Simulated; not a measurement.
Runs of the program on CuO. Symmetry: P6_3/mmc, No. 194, hexagonal system. Conventional cell: a = 3.180 Å, b = 3.180 Å, c = 4.431 Å, α = 90.00°, β = 90.00°, γ = 120.00°. Cu (site symmetry -3m) has 6 O at 2.14 Å and 2 Cu at 2.22 Å as nearest neighbours. O (site symmetry -6m2) has 6 Cu at 2.14 Å as nearest neighbours. Measurements of this composition are mostly on another form, of space group No. 15.

```tsv
task	level	potentials or basis	U	cutoff (eV)	hubbard projectors	double counting	gap on the mesh (eV)	pressure (GPa)	V0 of scaled cells (Å³/atom)	B0 (GPa)
projected density of states	LDA+U	built-in PAW	Cu d U = 6 eV	420	ortho-atomic (the default)	fll (the default)	none	-6.5	-	-
single point	PBE	built-in PAW	-	420	-	-	none	6.2	-	-
equation of state	PBE	PseudoDojo standard	-	1252	-	-	-	-	(b)	165
equation of state	PBE	built-in PAW	-	420	-	-	-	-	(a)	164
```

Alike in all rows: no spin polarisation; cell as given; k mesh 10 × 10 × 6; smearing fermi-dirac 0.05 eV.

Fill in the values left out.

(a) 10.04; (b) 10.03.

Caveats: the run has no spin polarisation; the cell was scaled at fixed shape and fractional positions, which overstates the stiffness of a crystal with free parameters, most of all of layers and chains (some runs); U without spin polarisation on a metal has little footing (some runs); the PAW data sets come from PBE, with cores solved anew for the run's functional, which leaves a small shift of forces and pressure (some runs); semilocal functionals often make such compounds metallic where correlation or magnetic order opens a gap, which also shifts bond lengths (some runs).

A k mesh can miss the band edges.

A gap of «none» marks a metal or a gap under the smearing width.

Not every run made on this cell is shown here.

Time and hardware: 4 timed runs behind this (inputs of 4 atoms) took 1.4 to 70 s of wall time each, on 2 threads of various Arm Neoverse and Intel Xeon processors. Of these: PBE single point, 1.4 s; PBE equation of state (2 runs), 24 to 70 s each. The times give a sense of scale, and aren't a controlled comparison. The hosts were shared, so the times are rough. The program was a development build.
